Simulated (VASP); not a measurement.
**Si48H19N: single point with RPBE+D3(BJ)**

Si48H19N, a slab with vacuum:

```
Si H N
1.0
     7.68059    7.68059    0.00000
    -7.68059    7.68059    0.00000
     0.00000    0.00000   23.42765
Si H N
48 19 1
Cartesian
  2.8506 7.6746 9.6066
  0.9709 11.5391 9.5694
  -7.0586 7.6803 10.3533
  0.9716 3.8172 9.5709
  3.2089 11.5444 10.2689
  -4.6995 7.6786 9.7916
  3.2115 3.8007 10.2737
  0.5975 7.6784 10.2628
  3.7256 9.7112 8.8429
  0.1042 13.5726 8.8578
  0.1026 1.7863 8.8562
  0.1026 5.8593 8.8129
  -3.9687 5.6745 8.7993
  -3.9712 9.6788 8.7897
  3.7285 5.6377 8.8506
  0.1011 9.4973 8.8121
  5.7579 9.5942 7.6136
  1.9166 13.4424 7.3067
  1.9132 1.9192 7.3019
  1.9231 5.7580 7.3038
  -1.9293 5.7568 7.5945
  -1.9292 9.6008 7.5922
  5.7585 5.7629 7.6158
  1.9200 9.6008 7.3015
  5.7273 7.6784 6.2062
  1.9334 11.5286 6.0010
  -5.7894 7.6799 5.9957
  1.9332 3.8335 5.9986
  -1.8959 3.8303 6.2025
  -1.9476 7.6788 6.1941
  -1.8951 11.5287 6.2023
  1.9082 7.6792 5.9973
  3.8638 7.6802 4.7353
  -0.0236 11.5217 4.7394
  7.6128 7.6799 4.7462
  -0.0246 3.8399 4.7389
  -3.7851 3.8408 4.7506
  -3.8249 7.6805 4.7393
  -3.7843 11.5201 4.7503
  -0.0564 7.6799 4.7490
  3.8403 9.6007 3.4089
  0.0000 13.4410 3.4089
  0.0000 1.9201 3.4089
  0.0000 5.7604 3.4089
  -3.8403 5.7604 3.4089
  -3.8403 9.6007 3.4089
  3.8403 5.7604 3.4089
  0.0000 9.6007 3.4089
  5.0174 9.6007 2.5000
  2.6632 9.6007 2.5000
  1.1771 13.4410 2.5000
  -1.1771 13.4410 2.5000
  1.1771 1.9201 2.5000
  -1.1771 1.9201 2.5000
  1.1771 5.7604 2.5000
  -1.1771 5.7604 2.5000
  -2.6632 5.7604 2.5000
  -5.0174 5.7604 2.5000
  -2.6632 9.6007 2.5000
  -5.0174 9.6007 2.5000
  5.0174 5.7604 2.5000
  2.6632 5.7604 2.5000
  1.1771 9.6007 2.5000
  -1.1771 9.6007 2.5000
  -2.8165 7.6168 11.5005
  -4.1977 6.9314 12.1421
  -4.0574 8.5952 12.0383
  -3.8412 7.7054 11.5655
```

The cell was built by a generator and needn't be a form met in nature.

* Program: VASP 6.6.1
* Task: single point
* Functional: RPBE
* Dispersion: D3(BJ)
* Potentials or basis: VASP PAW PBE potentials, release 64 (Si, H, N)
* Cutoff: 400 eV
* k mesh: 1 × 1 × 1
* Occupations: gaussian, width 0.05 eV
* Spin: no spin polarisation
* Further INCAR settings: LREAL = Auto; ALGO = Normal; EDIFF = 1e-07; ISYM = 0

```yaml
Largest_force: 0.528 eV/Å
Band_gap_on_the_k_mesh: 0.49 eV, direct
Dispersion_energy_per_atom: -0.788 eV
```

Forces on the atoms (eV/Å):
```
Si  -0.054  0.005 -0.031
Si  -0.020  0.003  0.071
Si   0.271  0.001 -0.417
Si  -0.019 -0.003  0.065
Si   0.022  0.039 -0.376
Si  -0.336  0.002 -0.408
Si   0.024 -0.045 -0.375
Si  -0.003  0.000 -0.364
Si  -0.137  0.213 -0.246
Si   0.210  0.268 -0.214
Si   0.210 -0.267 -0.215
Si   0.141  0.232 -0.258
Si  -0.205 -0.018 -0.144
Si  -0.205  0.019 -0.139
Si  -0.139 -0.213 -0.247
Si   0.143 -0.233 -0.258
Si   0.002 -0.004 -0.102
Si   0.092  0.164 -0.004
Si   0.090 -0.162 -0.005
Si   0.009  0.021 -0.136
Si  -0.015  0.001 -0.100
Si  -0.015  0.000 -0.101
Si   0.003  0.004 -0.101
Si   0.012 -0.026 -0.133
Si   0.000  0.001  0.000
Si   0.010 -0.004  0.072
Si  -0.005  0.000  0.059
Si   0.009  0.005  0.071
Si  -0.006  0.003  0.006
Si   0.005  0.000  0.015
Si  -0.005 -0.003  0.005
Si  -0.017  0.000  0.084
Si  -0.022  0.000  0.167
Si   0.026 -0.001  0.164
Si   0.012  0.000  0.147
Si   0.026  0.000  0.164
Si  -0.021  0.002  0.142
Si  -0.026  0.000  0.168
Si  -0.021 -0.001  0.142
Si   0.014  0.000  0.141
Si   0.284  0.028  0.220
Si  -0.311  0.006  0.206
Si  -0.310 -0.011  0.213
Si  -0.300  0.008  0.217
Si   0.283 -0.026  0.226
Si   0.286  0.023  0.225
Si   0.286 -0.031  0.215
Si  -0.294 -0.011  0.228
H   -0.299 -0.017  0.021
H    0.276  0.021  0.115
H   -0.275  0.034  0.120
H    0.303 -0.028  0.010
H   -0.275 -0.035  0.121
H    0.303  0.027  0.010
H   -0.274  0.019  0.117
H    0.310 -0.015  0.018
H   -0.307  0.028  0.019
H    0.279 -0.031  0.111
H   -0.308 -0.029  0.018
H    0.279  0.030  0.111
H   -0.299  0.017  0.020
H    0.276 -0.022  0.115
H   -0.274 -0.021  0.117
H    0.310  0.015  0.019
H   -0.029  0.009 -0.035
H    0.017  0.019 -0.040
H    0.005 -0.028 -0.046
N   -0.003  0.017  0.001
```

Levels at points of the mesh, in eV from the valence-band top:
```tsv
k point	band 105	band 106	band 107	band 108	band 109	band 110	band 111	band 112
(0.00, 0.00, 0.00)	-0.26	-0.22	-0.06	0.00	0.49	1.14	1.24	1.29
```

It took 2.7 min on 8 MPI ranks on Intel(R) Xeon(R) Platinum 8488C (Sapphire Rapids), with other jobs on the host, peak memory 0.34 GiB a rank.

Caveat: the PAW data sets were made with another functional, which shifts forces and pressure a little. As with any semilocal functional, this RPBE gap is likely too small.
